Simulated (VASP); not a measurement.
**From an unnamed-code input to VASP: Be₂C (antifluorite)**

Unnamed-code input

```yaml
crystal:
  lattice:
    - [0.0, 2.1604856385, 2.1604856385]
    - [2.1604856385, 0.0, 2.1604856385]
    - [2.1604856385, 2.1604856385, 0.0]
  atoms:
    - { symbol: C, position: [0.0, 0.0, 0.0] }
    - { symbol: Be, position: [0.25, 0.25, 0.25] }
    - { symbol: Be, position: [0.75, 0.75, 0.75] }
kpoints:
  mp_grid: { grid: [10, 10, 10] }
  band_path:
    path:
      - [0.0, 0.0, 0.0]
      - [0.5, 0.0, 0.5]
      - [0.625, 0.25, 0.625]
      - [0.375, 0.375, 0.75]
      - [0.5, 0.5, 0.5]
      - [0.5, 0.25, 0.75]
      - [0.0, 0.5, 0.5]
    npoints: 1
hamiltonian:
  xc: r2scan
scf:
  occupations: { method: fixed }
  n_extra_bands: 4
output:
  forces: true
  stress: true
  eigenvalues: true
  write_density: true
  write_potential: true
  elf: true
  volumetric_format: npy
```

Question: Which VASP files do the same job?

Answer: 

INCAR

```
NSW = 0
ISIF = 2
PREC = Accurate
LELF = .TRUE.
METAGGA = R2SCAN
IBRION = -1
ENCUT = 520
LREAL = .FALSE.
NELM = 120
SIGMA = 0.01
LASPH = .TRUE.
ALGO = Normal
LWAVE = .FALSE.
ISMEAR = 0
NBANDS = 11
LCHARG = .TRUE.
EDIFF = 1E-7
```

KPOINTS

```
KPOINTS created by Atomic Simulation Environment
0
Gamma
10 10 10
0 0 0
```

KPOINTS_OPT

```
special points
7
Reciprocal
0.0000000000 0.0000000000 0.0000000000 1
0.5000000000 0.0000000000 0.5000000000 1
0.6250000000 0.2500000000 0.6250000000 1
0.3750000000 0.3750000000 0.7500000000 1
0.5000000000 0.5000000000 0.5000000000 1
0.5000000000 0.2500000000 0.7500000000 1
0.0000000000 0.5000000000 0.5000000000 1
```

POSCAR

```
C  Be
 1.0000000000000000
     0.0000000000000000    2.1604856385051030    2.1604856385051030
     2.1604856385051030    0.0000000000000000    2.1604856385051030
     2.1604856385051030    2.1604856385051030   -0.0000000000000000
 C   Be
   1   2
Cartesian
 -0.0000000000000000  0.0000000000000000 -0.0000000000000000
  1.0802428192525513  1.0802428192525513  1.0802428192525513
  3.2407284577576547  3.2407284577576547  3.2407284577576547
```

VASP ran with the recommended PBE PAW datasets (8 valence electrons in the cell). Other inputs would serve too.

```csv
,unnamed code,VASP
gap between bands v and c,1.53 eV,1.53 eV
least direct gap,4.65 eV,4.63 eV
pressure,0.0 GPa,1.0 GPa
```

Datasets and cutoffs are each program's own. VASP's cell holds 8 valence electrons and the unnamed code's 8. The unnamed code's stress includes a Pulay correction; VASP's doesn't.

A run of the r2SCAN single point behind this (3 atoms in its input) needed 22 s of wall time on one MPI rank of Intel Xeon Platinum 8488C. The command was `mpirun -np 1 vasp_std`. The host was shared with other jobs, which can slow a run.
